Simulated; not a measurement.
## YbIr2: what a change of hamiltonian.hubbard does

Level of theory: PBE, no spin polarisation, scalar-relativistic; plane waves to 420 eV (PAW set soft_2), k-mesh 8×8×8. These are the settings of the reference run.

Cell:

```
CELL_PARAMETERS angstrom
0.00000 3.77529 3.77529
3.77529 0.00000 3.77529
3.77529 3.77529 0.00000
ATOMIC_POSITIONS crystal
Yb 0.75000 0.75000 0.75000
Yb 0.50000 0.50000 0.50000
Ir 0.12500 0.12500 0.12500
Ir 0.62500 0.12500 0.12500
Ir 0.12500 0.62500 0.12500
Ir 0.12500 0.12500 0.62500
```

The reference run of this cell is solved again as a single point with these keys changed:

| key | reference run | changed run |
| --- | --- | --- |
| hamiltonian.hubbard | not typed | {sites: [{species: Yb, l: f, u_eff: 1.0}], double_counting: fll} |

Task: Does this change matter?

Result: 

```
            quantity  reference run  changed run
      pressure (GPa)            0.0          0.4
largest force (eV/Å)           0.00         0.00
gap on the mesh (eV)           0.00         0.00
```

The Hamiltonian isn't the same, so energies aren't compared. It took 17 iterations.

Caveats: the reference run: 4f shell without a U, which puts 4f levels too near the Fermi level; a single point, atoms not relaxed again; a change of U can also leave the f or d shell in another state.

Of two timed runs behind this (inputs of 6 atoms), the shorter took 3.6 s of wall time and the longer 11 s, on 8 threads of Arm Neoverse V2. Of these: PBE cell relaxation, 11 s. Launch command: `dft run input.yaml --threads 8 --pin off --max-ram 14336MiB --backend cpu --events-out ev --progress --plain --runs-dir out`. The hosts were shared, and the program was a development build.
